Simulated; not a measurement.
Level of theory: DFT PBE, scalar-relativistic, plane waves, PAW. All cells share a 420 eV cutoff and Γ-centred k meshes spaced at most about 0.3 Å⁻¹ (about 0.25 or finer for metals, 2π included). Spin is collinear.

All energies are static (0 K, no zero-point motion).

Two forms of Yb2SF4 were relaxed alike.

1. (parallel moments up to 0.7 μB)

```cif
data_structure
_symmetry_space_group_name_H-M 'P-3m1'
_symmetry_Int_Tables_number 164
_cell_length_a 3.9720
_cell_length_b 3.9720
_cell_length_c 9.8225
_cell_angle_alpha 90.000
_cell_angle_beta 90.000
_cell_angle_gamma 120.000
_cell_volume 134.21
loop_
_atom_site_label
_atom_site_type_symbol
_atom_site_symmetry_multiplicity
_atom_site_Wyckoff_symbol
_atom_site_fract_x
_atom_site_fract_y
_atom_site_fract_z
_atom_site_occupancy
Yb1 Yb 2 d 0.33333 0.66667 0.68819 1
S1 S 1 b 0.00000 0.00000 0.50000 1
F1 F 2 d 0.33333 0.66667 0.29215 1
F2 F 2 d 0.33333 0.66667 0.88660 1
```

2. (parallel moments up to 0.5 μB)

```cif
data_structure
_symmetry_space_group_name_H-M 'P-4m2'
_symmetry_Int_Tables_number 115
_cell_length_a 3.5101
_cell_length_b 3.5101
_cell_length_c 8.3213
_cell_angle_alpha 90.000
_cell_angle_beta 90.000
_cell_angle_gamma 90.000
_cell_volume 102.53
loop_
_atom_site_label
_atom_site_type_symbol
_atom_site_symmetry_multiplicity
_atom_site_Wyckoff_symbol
_atom_site_fract_x
_atom_site_fract_y
_atom_site_fract_z
_atom_site_occupancy
Yb1 Yb 2 g 0.50000 0.00000 0.69179 1
S1 S 1 b 0.50000 0.50000 0.00000 1
F1 F 2 g 0.50000 0.00000 0.27228 1
F2 F 1 c 0.50000 0.50000 0.50000 1
F3 F 1 d 0.00000 0.00000 0.50000 1
```

Question: Which is lower in energy, and by how much?

Answer: Cell 2 is lower, by 95 meV/atom. Cell 1 has space group P-3m1 (No. 164), 19.2 Å³/atom and no gap on its mesh; cell 2 has space group P-4m2 (No. 115), 14.6 Å³/atom and no gap. Counting F or S atoms around Yb (for each partner element, those within 1.25 times its shortest distance or 1.15 times the sum of covalent radii, where it is the nearest in units of that sum or under 1.3; a plus sign parts groups by distance over the sum of covalent radii), cell 1 has Yb 1+6 and cell 2 has Yb 10. In cell 1, Yb has 1 F at 1.95 Å, 3 F at 2.30 Å and 3 S at 2.95 Å; S has 6 Yb at 2.95 Å and 6 F at 3.07 Å; around F on its first site lie 3 Yb at 2.30 Å, 3 F at 2.89 Å and 3 S at 3.07 Å; 1 more site not described. In cell 2, Yb has 8 F at 2.37–2.50 Å and 2 S at 3.11 Å; around S lie 4 F at 2.87 Å, 4 Yb at 3.11 Å and 4 S at 3.51 Å; F on a site of symmetry 2mm is surrounded by 4 Yb at 2.50 Å, 4 F at 2.58 Å and 2 S at 2.87 Å; 2 more sites not described. Both come from invented guesses.

No dispersion correction is applied, so the spacing and binding between layers, chains or molecules are poorly described (P-3m1), and this can change margins and order among such cells. In such compounds of Yb a zero gap at this level may well be an artefact, since no Hubbard U is applied. Another magnetic order may lie lower. Cells relaxed within their symmetry can be saddle points.
